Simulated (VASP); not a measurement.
RuF5:

```
Ru F
1.0
     0.00000    3.32089    3.32089
     3.32089    0.00000    3.32089
     3.32089    3.32089    0.00000
Ru F
1 5
Direct
  0.00000 0.00000 0.00000
  0.75000 0.75000 0.75000
  0.87672 0.37443 0.37443
  0.37443 0.37443 0.37443
  0.37443 0.87672 0.37443
  0.37443 0.37443 0.87672
```

The cell was built by a generator and needn't be a form met in nature.

| Quantity | Value |
| --- | --- |
| Program | VASP 6.6.1 |
| Task | relaxation of cell and atoms |
| Functional | PBE |
| Potentials or basis | VASP PAW PBE potentials, release 64 (Ru_pv, F) |
| Cutoff | 520 eV |
| k mesh | 4 × 4 × 4 |
| Occupations | gaussian, width 0.15 eV |
| Spin | no spin polarisation |

At the start: pressure -14.9 GPa; volume 12.21 Å³/atom.

How do energy, volume and symmetry change on relaxing?

Over 5 steps the energy falls by 143.4 meV/atom and the volume is 9.71 Å³/atom (-20.5 %); space group F-43m (No. 216, to 0.05 Å).

The path:
| step | energy change (eV) | largest force (eV/Å) | pressure (GPa) | volume (Å³) |
| --- | --- | --- | --- | --- |
| 1 | 0.0000 | 0.0432 | -14.87 | 73.25 |
| 2 | -0.7846 | 0.1236 | -5.99 | 61.88 |
| 3 | -0.8573 | 0.2166 | 0.23 | 58.07 |
| 4 | -0.8574 | 0.2071 | -0.24 | 58.35 |
| 5 | -0.8604 | 0.0713 | -0.31 | 58.26 |

Final structure:
```
CELL_PARAMETERS angstrom
0.00000 3.07686 3.07686
3.07686 0.00000 3.07686
3.07686 3.07686 0.00000
ATOMIC_POSITIONS crystal
Ru 0.00000 0.00000 0.00000
F 0.75000 0.75000 0.75000
F 0.87445 0.37518 0.37518
F 0.37518 0.37518 0.37518
F 0.37518 0.87445 0.37518
F 0.37518 0.37518 0.87445
```

Caveat: the k mesh is coarse (spacing up to 0.41 Å⁻¹), so the values aren't converged; the volume moved by over 15 % at a fixed basis, so the end points are rough; an odd number of electrons without spin polarisation forces a metal; a magnetic or distorted state may lie lower; the relaxation stopped at a loose force limit of 0.08 eV/Å, so its end isn't a converged minimum.

Cost: the PBE cell relaxation behind this (6 atoms in its input) took 60 s of wall time on one MPI rank of Intel Xeon Platinum 8488C (Sapphire Rapids). Command: `mpirun -np 1 vasp_std > vasp.out`. The host was shared, so the time is rough.
